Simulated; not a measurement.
# B2RuN3: start and end of a relaxation

This trial cell of B2RuN3 was written down by chemical analogy (Cmc2_1, No. 36). Its size is a guess.

start.cif

```cif
data_structure
_symmetry_space_group_name_H-M 'Cmc2_1'
_symmetry_Int_Tables_number 36
_cell_length_a 9.1000
_cell_length_b 5.2700
_cell_length_c 4.7500
_cell_angle_alpha 90.000
_cell_angle_beta 90.000
_cell_angle_gamma 90.000
_cell_volume 227.80
loop_
_atom_site_label
_atom_site_type_symbol
_atom_site_symmetry_multiplicity
_atom_site_Wyckoff_symbol
_atom_site_fract_x
_atom_site_fract_y
_atom_site_fract_z
_atom_site_occupancy
B1 B 8 b 0.16670 0.83330 0.50000 1
Ru1 Ru 4 a 0.50000 0.83330 0.50000 1
N1 N 8 b 0.16670 0.83330 0.86000 1
N2 N 4 a 0.50000 0.16670 0.39000 1
```

Theory: DFT PBE, scalar-relativistic, plane waves, PAW. Cutoff 420 eV, Gaussian smearing, Γ-centred meshes. Cell and atoms relax first on a coarse mesh, the cell is then made exact in the group found at 0.06 to 0.08 Å, and last on a converged mesh; the steps can't lower the symmetry of their start. Collinear spin, starting moments Ru 1.0 (×2) μB; the moments died out early, so the last step has no spin.

end.cif

```cif
data_structure
_symmetry_space_group_name_H-M 'Cmc2_1'
_symmetry_Int_Tables_number 36
_cell_length_a 8.3173
_cell_length_b 4.9710
_cell_length_c 4.4419
_cell_angle_alpha 90.000
_cell_angle_beta 90.000
_cell_angle_gamma 90.000
_cell_volume 183.65
loop_
_atom_site_label
_atom_site_type_symbol
_atom_site_symmetry_multiplicity
_atom_site_Wyckoff_symbol
_atom_site_fract_x
_atom_site_fract_y
_atom_site_fract_z
_atom_site_occupancy
B1 B 8 b 0.17609 0.85766 0.50016 1
Ru1 Ru 4 a 0.50000 0.87305 0.48709 1
N1 N 8 b 0.20004 0.85380 0.85566 1
N2 N 4 a 0.50000 0.26918 0.41127 1
```

The symmetry stays Cmc2_1 (No. 36). The volume per atom shrinks by 19.4 %, from 9.5 to 7.7 Å³. The shortest distance goes from 1.71 Å (B–N) to 1.58 Å (B–N).

* Volume per atom: 7.65 Å³
* Density: 5.96 g/cm³
* Formation energy: −0.27 eV/atom
* Gap on the 8×8×8 mesh of the 12-atom cell: 0 eV (a metal)

The zero of energy is the elements' standard structures at the same level (N₂ as a molecule); no fitted shifts are applied.

The last run used Gaussian smearing of 0.10 eV. Symmetry constrained the relaxation, so the result can be a saddle point. Another cell of the same search, in P3m1, lies 0.34 eV/atom lower, so this cell isn't the stable form at this level.

Timing: 3 of the runs behind this (PBE cell relaxation; inputs of 6 to 12 atoms) took 42 s to 5.8 min of wall time each, on one thread of Arm Neoverse V2. Launch command: `dft run input.yaml --threads 1 --pin off --max-ram 2560MiB --backend cpu --events-out ev --progress --plain --runs-dir out`. The hosts were shared with other jobs. The program was a development build.
